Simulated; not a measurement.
Kick test of a cell of BN

The cell was reached from a generator's guess, though it ends in a space group that the Crystallography Open Database lists for this formula.

The calculation used DFT PBE, scalar-relativistic, plane waves, PAW. Settings: cutoff 420 eV, Γ-centred mesh 12×12×6 on the computed 4-atom cell, Gaussian smearing of 0.02 eV; no spin polarisation.

The cell below (4 atoms, space group P6_3mc (No. 186)) is relaxed within its symmetry.

```
B N
1.0
     2.55453    0.00000    0.00000
    -1.27727    2.21229    0.00000
     0.00000    0.00000    4.22450
B N
2 2
Cartesian
  0.0000 1.4749 1.3210
  1.2773 0.7374 3.4332
  1.2773 0.7374 0.7913
  0.0000 1.4749 2.9035
```

For the test a repeat of it with 8 atoms (edges 2.55, 4.22, 4.42 Å) was strained at random (σ = 1.5 % a component), the atoms were moved at random (σ = 0.15 Å), and all was relaxed again on a coarse 6×4×4 mesh (in the run’s order of axes) with 0.10 eV smearing, with no symmetry imposed.

Task: Does it come back?

Result: It returns, within 1 meV/atom of the unmoved cell on that mesh and with the same symmetry when read at 0.1 Å. So it is stable against the distortions that fit this cell and that this random move excites. Modes that don't fit the cell aren't tested.

Wall time of the runs, where recorded: PBE single point (8 atoms), 3.2 s; PBE cell relaxation (2 runs, 4 to 8 atoms), 4.4 to 60 s each. They ran on one thread of Arm Neoverse V2. The times give a sense of scale, and aren't a controlled comparison. The hosts were shared, and the program was a development build.
